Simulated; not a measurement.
**Stability checks on a candidate for Si4Ni3Pt**

The structure comes from a generated guess, relaxed at this level; another structure or a mixture of phases may lie lower.

Method: DFT PBE, scalar-relativistic, plane waves, PAW. Settings of the last relaxation (8-atom cell): 420 eV, 8×8×8 k points, Gaussian smearing of 0.10 eV, no spin polarisation.

```cif
data_structure
_symmetry_space_group_name_H-M 'P4mm'
_symmetry_Int_Tables_number 99
_cell_length_a 4.5759
_cell_length_b 4.5759
_cell_length_c 4.8189
_cell_angle_alpha 90.000
_cell_angle_beta 90.000
_cell_angle_gamma 90.000
_cell_volume 100.90
loop_
_atom_site_label
_atom_site_type_symbol
_atom_site_symmetry_multiplicity
_atom_site_Wyckoff_symbol
_atom_site_fract_x
_atom_site_fract_y
_atom_site_fract_z
_atom_site_occupancy
Si1 Si 2 c 0.00000 0.50000 0.84865 1
Si2 Si 1 a 0.00000 0.00000 0.16558 1
Si3 Si 1 b 0.50000 0.50000 0.15392 1
Ni1 Ni 2 c 0.00000 0.50000 0.33213 1
Ni2 Ni 1 b 0.50000 0.50000 0.65973 1
Pt1 Pt 1 a 0.00000 0.00000 0.65917 1
```

The zero of energy is the elements' standard structures at the same level; no fitted shifts are applied.

Question: These tests were run: energy against the elements; random kick, then relaxation without symmetry; phonons on a 2×2×2 q mesh; elastic tensor. What do they show?

Answer:

```json
{"test": "energy against the elements", "result": "−0.45 eV/atom"}
{"test": "random kick, then relaxation without symmetry", "result": "returns"}
{"test": "phonons on a 2×2×2 q mesh", "result": "no imaginary mode on the mesh"}
{"test": "elastic tensor", "result": "least eigenvalue 8 GPa"}
```

It fails none of these tests outright. Other phases of the system weren't compared here, so this isn't yet thermodynamic stability. Undecided within the accuracy: elastic tensor.

These runs have no spin–orbit coupling, which can matter for Pt. Trial moments died out on the coarse mesh, so the last step has no spin; another magnetic start might hold. The kick test ran on a coarse mesh. The run for the phonons used an 8×8×8 k mesh and Fermi–Dirac smearing of 0.15 eV. The run for the elastic tensor used an 8×8×8 k mesh and Fermi–Dirac smearing of 0.15 eV.

Wall times, where recorded: PBE single point (8 atoms), 31 s; PBE cell relaxation (2 runs, 8 atoms), 71 s to 2.9 min each; PBE elastic-constant run (8 atoms), 17 min; PBE phonon run, 51 min. They ran on 4 threads of Intel Xeon at 2.7 GHz. Launch command: `dft run input.yaml --threads 4 --pin off --max-ram 8192MiB --backend cpu --events-out ev --progress --plain --runs-dir out`. This isn't a like-for-like benchmark. The hosts were shared, so the times are rough. The program was a development build.
